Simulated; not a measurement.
Choice of functional: Sr

```
CELL_PARAMETERS angstrom
0.00000 4.80912 4.80912
4.80912 0.00000 4.80912
4.80912 4.80912 0.00000
ATOMIC_POSITIONS crystal
Sr 0.00000 0.00000 0.00000
Sr 0.25000 0.25000 0.25000
```

Atom numbers follow the list: Sr1, Sr2.

The conventional cell has a = 9.618 Å, b = 9.618 Å, c = 9.618 Å, α = 90.00°, β = 90.00°, γ = 90.00°. Sr (atom 1) has 4 Sr at 4.16 Å as nearest neighbours.

The structure comes from a relaxation in the same program, started in the diamond type, and has space group Fd-3m. Whether it is a known phase or the ground state wasn't checked.

One fixed cell is solved with several functionals by all-electron LAPW, scalar-relativistically. A positive pressure means that the functional wants a larger cell.

Settings: a Γ-centred 11×11×11 k mesh, Fermi–Dirac smearing of 0.08 eV, basis error target 0.25 meV/atom, no spin polarisation.

| setting | P (GPa) | lowest level at Γ above −25 eV, from the valence-band top or, without a gap, the Fermi level (eV) |
| --- | --- | --- |
| PBE | ? | -19.61 |
| LDA | -0.32 | -19.55 |
| PBEsol | -0.20 | -19.57 |
| r²SCAN | 0.07 | ? |

Task: Give the missing entry: row "r²SCAN", column "lowest level at Γ above −25 eV, from the valence-band top or, without a gap, the Fermi level (eV)".

Result: -20.44.

Task: Fill in "P (GPa)" for the row "PBE".

Result: 0.01.

Run times: 4 timed runs behind this (inputs of 2 atoms) needed 12 to 17 s of wall time each, on one thread (processor not recorded). The program was a development build.
